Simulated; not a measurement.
All numbers below come from an electronic-structure code, DFT PBE, scalar-relativistic, plane waves, PAW. All cells share a 420 eV cutoff and Γ-centred k meshes spaced at most about 0.3 Å⁻¹ (about 0.25 or finer for metals, 2π included). No spin polarisation.

Temperature and zero-point effects are left out.

Two forms of La2Y2O were relaxed alike.

A.

```xyz
5
Lattice="-2.6439 2.6439 4.9063 2.6439 -2.6439 4.9063 2.6439 2.6439 -4.9063" Properties=species:S:1:pos:R:3 pbc="T T T"
La    2.6439    0.0000    0.0000
La    0.0000    2.6439    0.0000
Y     0.0000    0.0000    7.4997
Y     0.0000    0.0000    2.3129
O     0.0000    0.0000    0.0000
```

B.

```xyz
5
Lattice="4.8377 0.0000 0.0000 0.0000 4.8377 0.0000 0.0000 0.0000 5.5804" Properties=species:S:1:pos:R:3 pbc="T T T"
La    2.4188    2.4188    0.0000
La    0.0000    0.0000    0.0000
Y     0.0000    2.4188    2.7902
Y     2.4188    0.0000    2.7902
O     2.4188    2.4188    2.7902
```

Question: Which is lower in energy, and by how much?

Answer: A is lower, by 59 meV/atom. A has space group I4/mmm (No. 139), 27.4 Å³/atom and no gap on its mesh; B has space group P4/mmm (No. 123), 26.1 Å³/atom and no gap. The lower one is the more open, so pressure narrows the difference. In A, La is surrounded by 2 O at 2.64 Å, 8 Y at 3.51–3.70 Å and 4 La at 3.74 Å; around Y lie 1 O at 2.31 Å, 8 La at 3.51–3.70 Å and 4 Y at 3.75 Å; around O lie 2 Y at 2.31 Å and 4 La at 2.64 Å. In B, La on its first site has 2 O at 2.79 Å, 4 La at 3.42 Å and 8 Y at 3.69 Å; around Y lie 2 O at 2.42 Å, 4 Y at 3.42 Å and 8 La at 3.69 Å; O is surrounded by 4 Y at 2.42 Å and 2 La at 2.79 Å; 1 more site not described. Both come from invented guesses.

Cells relaxed within their symmetry can be saddle points.
